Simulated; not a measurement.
A single layer of SnCl2 after relaxation (a trial structure of the 1H type):

```
CELL_PARAMETERS angstrom
4.03390 0.00000 0.00000
-2.01695 3.49346 0.00000
0.00000 0.00000 32.00000
ATOMIC_POSITIONS crystal
Sn 0.00000 0.00000 0.50000
Cl 0.33333 0.66667 0.55337
Cl 0.33333 0.66667 0.44663
```

The calculation used DFT PBE+D3(BJ), scalar-relativistic, plane waves, PAW. Plane waves to 420 eV, a k mesh through Γ of 6×6×1 on the computed 3-atom cell and Gaussian smearing (0.02 eV); no spin polarisation. No periodic images along c.

For the sheet, the band gap on the sampled k points is 2.75 eV and the least direct gap is 2.84 eV. The ionisation potential from the Kohn-Sham band edge is 7.19 eV and the electron affinity from the Kohn-Sham band edge is 4.44 eV. The bader charges (e) is Sn1 1.24, Cl2 -0.62, Cl3 -0.62.

Path Γ–M–K–Γ, 16 steps a segment; levels in eV from the Fermi level, bands counted among those of the PAW valence electrons:

```csv
k (1/Å),point,band 12,band 13,band 14,band 15,band 16,band 17
0.000,Γ,-2.70,-2.70,-1.98,1.81,3.19,3.19
0.056,,-2.71,-2.70,-1.95,1.84,3.15,3.20
0.112,,-2.75,-2.71,-1.87,1.91,3.04,3.21
0.169,,-2.79,-2.72,-1.77,2.04,2.87,3.23
0.225,,-2.81,-2.74,-1.68,2.19,2.68,3.25
0.281,,-2.81,-2.75,-1.59,2.36,2.47,3.28
0.337,,-2.79,-2.78,-1.53,2.28,2.54,3.30
0.393,,-2.80,-2.77,-1.49,2.10,2.70,3.32
0.450,,-2.82,-2.74,-1.48,1.93,2.85,3.33
0.506,,-2.85,-2.71,-1.49,1.79,2.97,3.34
0.562,,-2.87,-2.68,-1.52,1.68,3.06,3.34
0.618,,-2.89,-2.65,-1.57,1.58,3.12,3.34
0.674,,-2.91,-2.62,-1.61,1.51,3.15,3.34
0.731,,-2.92,-2.60,-1.66,1.45,3.17,3.34
0.787,,-2.94,-2.58,-1.69,1.41,3.18,3.33
0.843,,-2.94,-2.57,-1.72,1.38,3.18,3.33
0.899,M,-2.94,-2.57,-1.73,1.37,3.18,3.33
0.932,,-2.95,-2.57,-1.72,1.38,3.19,3.33
0.964,,-2.96,-2.57,-1.70,1.39,3.21,3.32
0.997,,-2.99,-2.57,-1.68,1.40,3.23,3.31
1.029,,-3.02,-2.56,-1.64,1.42,3.27,3.29
1.062,,-3.06,-2.56,-1.61,1.44,3.28,3.32
1.094,,-3.11,-2.56,-1.57,1.45,3.27,3.37
1.126,,-3.16,-2.55,-1.53,1.47,3.27,3.43
1.159,,-3.22,-2.55,-1.50,1.48,3.27,3.49
1.191,,-3.27,-2.55,-1.47,1.49,3.28,3.54
1.224,,-3.32,-2.54,-1.44,1.49,3.29,3.59
1.256,,-3.37,-2.54,-1.42,1.49,3.31,3.64
1.289,,-3.42,-2.54,-1.40,1.48,3.33,3.68
1.321,,-3.46,-2.53,-1.39,1.48,3.35,3.71
1.354,,-3.48,-2.53,-1.38,1.47,3.37,3.73
1.386,,-3.50,-2.53,-1.38,1.47,3.38,3.74
1.419,K,-3.50,-2.53,-1.37,1.46,3.39,3.75
1.483,,-3.48,-2.53,-1.38,1.47,3.37,3.73
1.548,,-3.43,-2.54,-1.39,1.50,3.32,3.69
1.613,,-3.36,-2.55,-1.39,1.54,3.26,3.63
1.678,,-3.27,-2.57,-1.39,1.61,3.19,3.56
1.743,,-3.19,-2.59,-1.39,1.68,3.12,3.47
1.808,,-3.10,-2.62,-1.39,1.76,3.08,3.37
1.873,,-3.02,-2.66,-1.39,1.85,3.07,3.24
1.938,,-2.95,-2.69,-1.39,1.94,3.09,3.09
2.003,,-2.89,-2.73,-1.41,2.06,2.91,3.13
2.067,,-2.84,-2.76,-1.46,2.20,2.72,3.17
2.132,,-2.81,-2.77,-1.52,2.38,2.50,3.21
2.197,,-2.81,-2.75,-1.61,2.30,2.58,3.23
2.262,,-2.81,-2.73,-1.73,2.10,2.79,3.23
2.327,,-2.77,-2.71,-1.84,1.95,3.00,3.21
2.392,,-2.72,-2.70,-1.94,1.84,3.14,3.20
2.457,Γ,-2.70,-2.70,-1.98,1.81,3.19,3.19
```

Time and hardware: the PBE+D3(BJ) single point behind this (3 atoms in its input) needed 41 s of wall time on one thread (processor not recorded). Command: `dft run input.yaml --threads 1 --pin off --max-ram 3072MiB --backend cpu --events-out ev --progress --plain --runs-dir out`. The program was a development build.
